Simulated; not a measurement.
**What DFT gives for VO**

```
CELL_PARAMETERS angstrom
0.00000 2.22626 2.22626
2.22626 0.00000 2.22626
2.22626 2.22626 0.00000
ATOMIC_POSITIONS crystal
V 0.00000 0.00000 0.00000
O 0.50000 0.50000 0.50000
```

The numbers come from plane-wave PAW DFT: LDA, collinear spin, 420 eV, 9×9×9 Γ-centred k points, fermi-dirac occupations (width 0.0146 eV). Nothing was relaxed.

Magnetic state (reached from a saved solution, and it need not be the lowest): V1 up.

(1) Give the Bader charges.

(2) Is the cell too large or too small?

(3) Is there a gap?

(4) Is it stable against the elements?

Origin: a known structure type with other elements, at an estimated volume, so it need not be a known compound. Caveats: semilocal functionals often miss the gap of such magnets; atoms or cell far from equilibrium.

Results:

(1) Bader charges in e: V +1.39, O -1.39. In the mean V gives up most and O takes most.

(2) The pressure is -32.8 GPa (compression positive), so with the atoms held at these fractions the cell would first shrink.

(3) It is a metal, with about 3.2 states/eV a cell as the mean within 0.25 eV of the Fermi level, mostly V d (92 %).

(4) -1.44 eV an atom against the elements' usual phases (free molecules for gases, crystals otherwise, with no correction for O₂ or N₂), so it is bound against them; other compounds may still compete. Relaxing would lower it.

Timing: the run behind this (2 atoms in its input) needed 8.2 s (wall time) on one thread (processor not recorded). The program was a development build.
